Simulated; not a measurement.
TlF: start and end of a relaxation

Recipe of this trial structure of TlF: ordered vacancies on the cation sites of antifluorite (P4_2/mmc, No. 131) (occupants of the shared sites, in ratio, Tl: 2, vacant: 2). Its size is a rough estimate.

start:

Space group P4_2/mmc (No. 131). a = 4.081 Å, b = 4.081 Å, c = 5.771 Å, α = 90.00°, β = 90.00°, γ = 90.00°
```
atom  site  symmetry       x       y       z
  Tl    2f      -4m2  0.5000  0.5000  0.2500
   F    2c      mmm.  0.0000  0.5000  0.0000
```

The calculation used an electronic-structure code, DFT PBE, scalar-relativistic, plane waves, PAW. Cutoff 420 eV, Gaussian smearing, Γ-centred meshes. Cell and atoms relax first on a coarse mesh and then on a converged one. In between, the cell is made exact in the group found at 0.06 Å. The steps can't lower the symmetry of their start. No spin polarisation.

end:

Space group P4_2/mmc (No. 131). a = 3.955 Å, b = 3.955 Å, c = 7.269 Å, α = 90.00°, β = 90.00°, γ = 90.00°
```csv
atom,site,symmetry,x,y,z
Tl,2f,-4m2,0.5000,0.5000,0.2500
F,2c,mmm.,0.0000,0.5000,0.0000
```

The symmetry stays P4_2/mmc (No. 131). The volume per atom grows by 18.3 %, from 24.0 to 28.4 Å³. The shortest distance goes from 2.50 Å (Tl–F) to 2.69 Å (Tl–F). The ratio c/a of the conventional cell changes by a factor of 1.30. The energy falls by about 0.24 eV/atom (the start's value is from the coarse mesh).

```json
{"Volume per atom": "28.42 Å³", "Density": "6.52 g/cm³", "Energy over the elements": "−1.608 eV/atom", "Gap on the 8×8×4 mesh of the 4-atom cell": "2.19 eV"}
```

The zero of energy is the elements' standard structures at the same level (F₂ as a molecule); no fitted shifts are applied.

The last run used Gaussian smearing of 0.02 eV. Spin–orbit coupling, which can matter for Tl, is left out. Kohn–Sham gaps at this level usually fall short of measured ones. The missing spin–orbit coupling can work the other way here. Symmetry constrained the relaxation, so the result can be a saddle point. In all, the 3 runs took 64 s on 1 thread of Arm Neoverse V1 (shared host). Another cell of TlF relaxed alike, in F-43m, lies 68 meV/atom lower, so this cell isn't the stable form at this level.
